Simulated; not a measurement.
Level of theory: DFT PBE, scalar-relativistic, plane waves, PAW. All cells share a 420 eV cutoff and Γ-centred k meshes spaced at most about 0.3 Å⁻¹ (about 0.25 or finer for metals, 2π included). No spin polarisation.

Each guess is relaxed in cell and atoms at zero pressure, on a coarse mesh first where it starts far from rest and then on a converged one. The steps can't lower the symmetry of the start, but it can rise. Energies are static (0 K, no zero-point motion).

Two unrelaxed guesses for PdPtS3:

A.

Space group P-6m2 (No. 187). a = 4.427 Å, b = 4.427 Å, c = 5.532 Å, α = 90.00°, β = 90.00°, γ = 120.00°
| atom | site | symmetry | x | y | z |
| --- | --- | --- | --- | --- | --- |
| Pd | 1a | -6m2 | 0.0000 | 0.0000 | 0.0000 |
| Pt | 1f | -6m2 | 0.6667 | 0.3333 | 0.5000 |
| S | 2h | 3m. | 0.3333 | 0.6667 | 0.7449 |
| S | 1b | -6m2 | 0.0000 | 0.0000 | 0.5000 |

B.

Space group Pm-3m (No. 221). a = 4.625 Å, b = 4.625 Å, c = 4.625 Å, α = 90.00°, β = 90.00°, γ = 90.00°
| atom | site | symmetry | x | y | z |
| --- | --- | --- | --- | --- | --- |
| Pd | 1b | m-3m | 0.5000 | 0.5000 | 0.5000 |
| Pt | 1a | m-3m | 0.0000 | 0.0000 | 0.0000 |
| S | 3c | 4/mm.m | 0.5000 | 0.5000 | 0.0000 |

Question: Which guess leads to the lower structure, and by how much?

Answer: A ends lower, by 0.88 eV/atom. A: P-6m2 at 18.8 Å³/atom → P-6m2 at 23.5 Å³/atom; B: Pm-3m at 19.8 Å³/atom → Pm-3m (cubic perovskite type) at 19.8 Å³/atom. Counting S atoms around Pd and Pt (those within 1.25 times the shortest such distance or 1.15 times the sum of covalent radii; the shortest distance is added where it is long for a bond), the end of A has Pd 6, Pt 3 and the end of B has Pd 6, Pt 12 from 3.3 Å. The end of A holds S–S pairs (shortest 2.09 Å); in the end of B the shortest S–S distance is 3.27 Å. End of A. Conventional cell: a = 3.890 Å, c = 8.948 Å. Pd is surrounded by 6 S at 2.48 Å; Pt is surrounded by 3 S at 2.25 Å; S on a site of symmetry 3m has 1 S at 2.09 Å and 3 Pd at 2.48 Å; 1 more site not described. End of B. Conventional cell: a = 4.629 Å. Pd has 6 S at 2.31 Å; Pt has 12 S at 3.27 Å; around S lie 2 Pd at 2.31 Å, 4 Pt at 3.27 Å and 8 S at 3.27 Å.

Ends held by symmetry can be saddle points. Even the lowest of the cells shown lies +0.12 eV/atom against the elements. No dispersion correction is applied, so the spacing and binding between layers, chains or molecules are poorly described (P-6m2), and this can change margins and order among such cells. Spin–orbit coupling, which can matter for Pt, is left out. Some types were kept out of the candidates beforehand, so the set may lack a known form.
